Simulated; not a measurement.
**Cd5Se2S3 (R3m) at 2 levels of theory**

One geometry, relaxed with PBE; plane waves with PAW potentials, scalar-relativistic. No spin polarisation. Gaps are the least over mesh and band path; pressure is positive in compression.

```
Cd Se S
1.0
     2.13212    1.23098   17.43722
    -2.13212    1.23098   17.43722
     0.00000   -2.46196   17.43722
Cd Se S
5 2 3
Direct
  0.00334 0.00334 0.00334
  0.40107 0.40107 0.40107
  0.79891 0.79891 0.79891
  0.19676 0.19676 0.19676
  0.60010 0.60010 0.60010
  0.24800 0.24800 0.24800
  0.65121 0.65121 0.65121
  0.05235 0.05235 0.05235
  0.45020 0.45020 0.45020
  0.84805 0.84805 0.84805
```

| level | cutoff (eV) | k mesh | gap (eV) | pressure (GPa) |
| --- | --- | --- | --- | --- |
| PBE | 420 | 12×12×12 | 0.58 | 0.0 |

What comes out on the same cell with r2SCAN?

```json
{"level": "r2SCAN", "cutoff (eV)": "500", "k mesh": "12×12×12", "gap (eV)": "1.03", "pressure (GPa)": "-1.4"}
```

The structure comes from a generated guess; another structure or a mixture of phases may lie lower.

Wall time of the runs with 10 atoms in the input, where recorded: PBE cell relaxation, 12 min; PBE single point, 16 min; r2SCAN single point, 28 min. They ran on 4 threads of Intel Xeon at 2.5 GHz (Skylake/Cascade Lake). Each time covers all that its run computed. The hosts were shared, and the program was a development build.
